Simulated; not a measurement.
Computed with DFT PBE, scalar-relativistic, plane waves, PAW. All cells share a 420 eV cutoff and Γ-centred k meshes spaced about 0.3 Å⁻¹ or finer (0.25 for metals, 2π included). No spin polarisation in the final relaxations.

All energies are static (0 K, no zero-point motion). All come from trial cells, and lower structures may exist.

Question: Which of these relaxed structures of GaSb₅P is the lowest in energy?
A.

```
CELL_PARAMETERS angstrom
4.23845 0.00000 0.00000
-2.11922 3.67060 0.00000
0.00000 0.00000 26.34519
ATOMIC_POSITIONS crystal
Ga 0.33333 0.66667 0.03909
Ga 0.66667 0.33333 0.96091
Sb 0.00000 0.00000 0.83819
Sb 0.66667 0.33333 0.77818
Sb 0.00000 0.00000 0.16181
Sb 0.33333 0.66667 0.22182
Sb 0.33333 0.66667 0.68350
Sb 0.00000 0.00000 0.62361
Sb 0.33333 0.66667 0.47002
Sb 0.66667 0.33333 0.52998
Sb 0.66667 0.33333 0.31650
Sb 0.00000 0.00000 0.37639
P 0.66667 0.33333 0.05693
P 0.33333 0.66667 0.94307
```

B.

```
CELL_PARAMETERS angstrom
4.26542 0.00000 0.00000
-2.13271 3.69397 0.00000
0.00000 0.00000 24.94864
ATOMIC_POSITIONS crystal
Ga 0.66667 0.33333 0.96334
Ga 0.33333 0.66667 0.03666
Sb 0.33333 0.66667 0.91732
Sb 0.66667 0.33333 0.08268
Sb 0.66667 0.33333 0.78446
Sb 0.33333 0.66667 0.21554
Sb 0.66667 0.33333 0.30885
Sb 0.00000 0.00000 0.37199
Sb 0.33333 0.66667 0.69115
Sb 0.00000 0.00000 0.62801
Sb 0.33333 0.66667 0.46844
Sb 0.66667 0.33333 0.53156
P 0.00000 0.00000 0.83292
P 0.00000 0.00000 0.16708
```

C.

```
CELL_PARAMETERS angstrom
7.43265 0.00000 0.00000
0.00000 4.27155 3.07110
0.00000 -4.27155 3.07110
ATOMIC_POSITIONS crystal
Ga 0.50000 0.83528 0.83528
Sb 0.78027 0.03958 0.57221
Sb 0.21973 0.57221 0.03958
Sb 0.78027 0.57221 0.03958
Sb 0.21973 0.03958 0.57221
Sb 0.50000 0.31060 0.31060
P 0.00000 0.66165 0.66165
```

Answer: A. It has space group P-3m1 (No. 164); the next, B, with space group P-3m1 (No. 164), lies 81 meV/atom higher. Counting P or Sb atoms around Ga (for each partner element, those within 1.25 times its shortest distance or 1.15 times the sum of covalent radii, where it is the nearest in units of that sum or under 1.3), the lowest and the next both have Ga 4. The lowest and the next both hold Sb–Sb nets.

No dispersion correction is applied, so the spacing and binding between layers, chains or molecules are poorly described (P-3m1 at 29.3 Å³/atom, P-3m1 at 28.1 Å³/atom), and this can change margins and order among such cells. Spin–orbit coupling, which can matter for Sb, is left out. A magnetic state wasn't ruled out in cells without spin, among them Amm2. Cells relaxed within their symmetry can be saddle points. Some structure types and database cells were kept out of the candidates from the start, so a known form may be missing.

Time and hardware: 6 of the runs behind this (PBE cell relaxation; inputs of 7 to 14 atoms) took 1.9 to 20 min of wall time each (median 5.2 min), on one thread of Arm Neoverse V2. Launch command: `dft run input.yaml --threads 1 --pin off --max-ram 2560MiB --backend cpu --events-out ev --progress --plain --runs-dir out`. The hosts were shared, so the times are rough. The program was a development build.
